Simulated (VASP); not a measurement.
Here is a VASP 6.6.1 calculation.

Contents of INCAR:

```
SYSTEM = TiSe
PREC = Accurate
ENCUT = 520
EDIFF = 1E-6
ISMEAR = 0
SIGMA = 0.05
LREAL = .FALSE.
LASPH = .TRUE.
NELM = 80
ALGO = Normal
ISIF = 2
LWAVE = .FALSE.
LCHARG = .FALSE.
METAGGA = R2SCAN
LMIXTAU = .TRUE.
IBRION = 2
NSW = 60
EDIFFG = -0.01
```

KPOINTS

```
regular mesh
0
G
  6 6 6
  0 0 0
```

File POSCAR:

```
TiSe
1.0
    0.0000000000      3.1030036500      3.1030036500
    3.1030036500      0.0000000000      3.1030036500
    3.1030036500      3.1030036500      0.0000000000
Ti Se
1 1
Direct
    0.0005340000     -0.0038780000      0.0036300000
    0.2500890000      0.2531810000      0.2481130000
```

Potentials or basis: VASP PAW PBE potentials, release 64 (Ti_sv, Se).

Command:

```sh
$ cat potpaw_PBE.64/Ti_sv/POTCAR potpaw_PBE.64/Se/POTCAR > POTCAR
$ mpirun -np 1 vasp_std > vasp.out
```

(1) Estimate the energy gained by relaxing.

(2) Predict the band gap on the k mesh.

Answers

(1) 0.6 meV/atom.

(2) none (metal or under the smearing width).

Run time: the r2SCAN relaxation behind this (2 atoms in its input) took 12 min on one MPI rank of AMD EPYC 9R45 (Zen 5). The host was shared, so the time is rough.
